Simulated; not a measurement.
Ribbons are cut from the relaxed BP monolayer (P-6m2, bond 1.86 Å, gap on the mesh 0.90 eV); N counts dimer lines (armchair) or zigzag chains, and the edge energy is per length, the mean of both edges over the sheet.

Theory: DFT PBE, scalar-relativistic, plane waves, PAW.

Plane waves to 420 eV, a k mesh through Γ of 1×1×17 on the computed 8-atom cell and Gaussian smearing (0.05 eV); collinear spin from starting moments 1 0 0 1 1 0 0 1 μB.

Start (zigzag, N = 4, edge spins started parallel):

```
B P
1.0
    18.30000    0.00000    0.00000
     0.00000    9.30000    0.00000
     0.00000    0.00000    3.21400
B P
4 4
Cartesian
  5.4388 4.6500 1.6070
  8.2222 4.6500 3.2140
  11.0056 4.6500 1.6070
  13.7890 4.6500 3.2140
  4.5110 4.6500 3.2140
  7.2944 4.6500 1.6070
  10.0778 4.6500 3.2140
  12.8612 4.6500 1.6070
```

**Question.** What does the relaxation give?

**Answer.** The free energy falls by 11 meV/atom.

```
edge energy (eV/Å)               : 0.584
period (Å)                       : 3.195
gap on the mesh (eV)             : 0
size of the moment (μB per cell) : 0.71
```

Relaxed structure:
```xyz
8
Lattice="18.3000 0.0000 0.0000 0.0000 9.3000 0.0000 0.0000 0.0000 3.1953" Properties=species:S:1:pos:R:3 pbc="T T T"
B     5.4257    4.6500    1.5977
B     8.2365    4.6500    3.1953
B    11.0305    4.6500    1.5977
B    13.7718    4.6500    3.1953
P     4.4201    4.6500    3.1953
P     7.2960    4.6500    1.5977
P    10.1008    4.6500    3.1953
P    12.9186    4.6500    1.5977
```

Time: 33 s on 4 threads of AMD EPYC 9R45 96-Core Processor (Zen 5) (shared host), peak memory 1 GiB.